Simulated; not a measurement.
# MnS, single run

Input:

```yaml
crystal:
  lattice:
    - [-0.001388, 2.532665, 2.535346]
    - [2.536468, -0.000709, 2.534668]
    - [2.535708, 2.531227, 5.0e-05]
  atoms:
    - { symbol: Mn, position: [0.016231, 0.968706, 0.998108], spin: 4.3 }
    - { symbol: S, position: [0.488937, 0.509545, 0.499467] }
kpoints:
  mp_grid: { grid: [6, 6, 6], shift: [0.0, 0.0, 0.0] }
magnetization:
  spin_polarized: true
scf:
  occupations: { method: cold, width: 0.1 }
  mixing: { algorithm: msr1, beta: 0.5, ndim: 4 }
hamiltonian:
  pseudopotentials: { kind: paw }
  xc: r2scan
basis:
  ecutwfc: 500
output:
  forces: true
  stress: true
  eigenvalues: true
```

Launch command:

```bash
dft run input.yaml --threads 1 --pin off --max-ram 2560MiB --backend cpu --events-out ev --progress --plain --runs-dir out
```

Origin of the cell: a cell with some sites substituted, so it need not be a known compound.

Output (shortened):

```
SCF iter   1: F=—  HF=-4810.936453 eV  Δρ=7.13e-2  dr2=1.17e0  dr2_τ=6.38e-3  dr2_m=4.33e-1  M=4.707 μB ∫|m|=4.707 μB
SCF iter   2: F=—  HF=-4811.527878 eV  Δρ=2.25e-2  dr2=1.41e-1  dr2_τ=5.64e-3  dr2_m=5.88e-2  M=4.741 μB ∫|m|=4.741 μB  defer=358
SCF iter   3: F=—  HF=-4811.732712 eV  Δρ=1.37e-2  dr2=5.40e-2  dr2_τ=5.69e-4  dr2_m=2.22e-2  M=4.866 μB ∫|m|=4.866 μB  defer=358
SCF iter   4: F=—  HF=-4811.742600 eV  Δρ=4.07e-3  dr2=1.46e-2  dr2_τ=2.13e-4  dr2_m=9.95e-4  M=4.852 μB ∫|m|=4.852 μB  defer=358
SCF iter   5: F=—  HF=-4811.750228 eV  Δρ=2.59e-3  dr2=6.20e-3  dr2_τ=4.91e-5  dr2_m=3.68e-4  M=4.867 μB ∫|m|=4.867 μB  defer=358
SCF iter   6: F=—  HF=-4811.754358 eV  Δρ=7.78e-4  dr2=7.05e-4  dr2_τ=4.79e-6  dr2_m=4.60e-6  M=4.888 μB ∫|m|=4.888 μB  defer=358
SCF iter   7: F=—  HF=-4811.754628 eV  Δρ=8.23e-4  dr2=1.64e-4  dr2_τ=5.68e-7  dr2_m=4.43e-5  M=4.891 μB ∫|m|=4.891 μB  defer=358
SCF iter   8: F=—  HF=-4811.752762 eV  Δρ=5.31e-4  dr2=2.38e-5  dr2_τ=1.07e-6  dr2_m=4.37e-5  M=4.900 μB ∫|m|=4.900 μB  defer=358
SCF iter   9: F=—  HF=-4811.752785 eV  S|Δr|=    0.00e0  Δρ=1.47e-4  dr2=5.25e-6  dr2_τ=1.36e-7  dr2_m=4.73e-6  M=4.902 μB ∫|m|=4.902 μB  defer=358
SCF iter  10: F=—  HF=-4811.752790 eV  S|Δr|=    0.00e0  Δρ=9.83e-5  dr2=3.08e-6  dr2_τ=2.03e-8  dr2_m=4.58e-7  M=4.903 μB ∫|m|=4.903 μB  defer=358
SCF iter  11: F=—  HF=-4811.752789 eV  S|Δr|=    0.00e0  Δρ=1.87e-5  dr2=1.90e-7  dr2_τ=1.45e-9  dr2_m=2.69e-8  M=4.903 μB ∫|m|=4.903 μB  defer=358
SCF iter  12: F=-4811.752789 eV  HF=-4811.752789 eV  S|Δr|=    0.00e0  Δρ=3.62e-6  dr2=9.99e-9  dr2_τ=6.63e-11  dr2_m=8.28e-10  M=4.903 μB ∫|m|=4.903 μB
SCF 1 converged in 12 iterations: F = -4811.752789 eV  dr2 = 9.99e-9
this state was not tested for a lower state beside it, because cold or Methfessel-Paxton smearing, or corrected tetrahedra, fill the levels in a way that the test cannot read (fill_not_monotonic; see scf.lower_state_search)
SCF converged after 12 iterations
Magnetization: 4.9028 μB (12.9514 up, 8.0486 down)
Absolute magnetization: 4.9028 μB (∫|ρ↑−ρ↓|, with the PAW one-centre terms)
Spin contamination: 0.0202 ħ² per cell (⟨S²⟩ above its minimum at these occupations)
Per-site moments (μB) at R_I (Å): [(4.270176, 1.002712), (0.185158, 1.002712)]
Free energy (F): -4811.752789 eV
Harris-Foulkes:  -4811.752789 eV  (|F-HF|=5.01e-9)
Internal energy: -4811.751844 eV  (E = F + TS)
E sigma→0 (E₀):  -4811.752474 eV
Entropy (-TS):   -0.000946 eV (-0.473 meV/atom)
Fermi energy:    11.770884 eV
--- Per-component energies (eV) ---
  E_band       = -295.348367
  E_kinetic    = 408.985875
  E_local      = -2380.876307  (includes V_loc(G=0)·N_el)
  E_nonlocal   = 283.872332
  E_hartree    = 981.859563
  E_xc         = -200.254022
  E_vxc        = -253.647677  (∫ρ·V_xc dr)
  E_paw        = -1928.218807  (= ΣΔE_a)
  E_vpaw       = -332.477190  (= ΣTr[D̂ρ^β])
  E_aug_tail   = -0.000003  (compensation charges beyond the density's cutoff)
  E_vtau       = 15.078664  (kinetic-family band-sum trace: ∫τ·v_τ [+ j·A + Jᵃ·Aᵃ] dr)
  E_ewald      = -1976.727664
  E_core_change = -0.392810  (= ΣΔE_core)
  E_smearing   = -0.000946  (= −TS)
  Σ components = -4811.752789   (vs F -4811.752789, Δ=0.00e0)
--- Forces (eV/Å), atoms counted from 1 ---
  atom   1  Mn     0.456142    -0.268163     0.132237
  atom   2  S     -0.456136     0.268141    -0.132235
  max |Σ_I F_I| component: 2.22e-5 eV/Å
--- Stress (GPa, compression-positive) ---
        9.511489       0.247029      -0.093568
        0.247031       8.394706       0.049275
       -0.093569       0.049275       7.818291
  P = ⅓ Tr σ = 8.5748 GPa (85.748 kbar)
```

Caveats: one start, so the magnetic state may not be the lowest; the k mesh is coarse if the cell is a metal.

Time: 35 s on 1 thread of Intel(R) Xeon(R) Platinum 8259CL CPU @ 2.50GHz (Skylake/Cascade Lake) (shared host), peak memory 0.6 GiB, from the program's own first density.
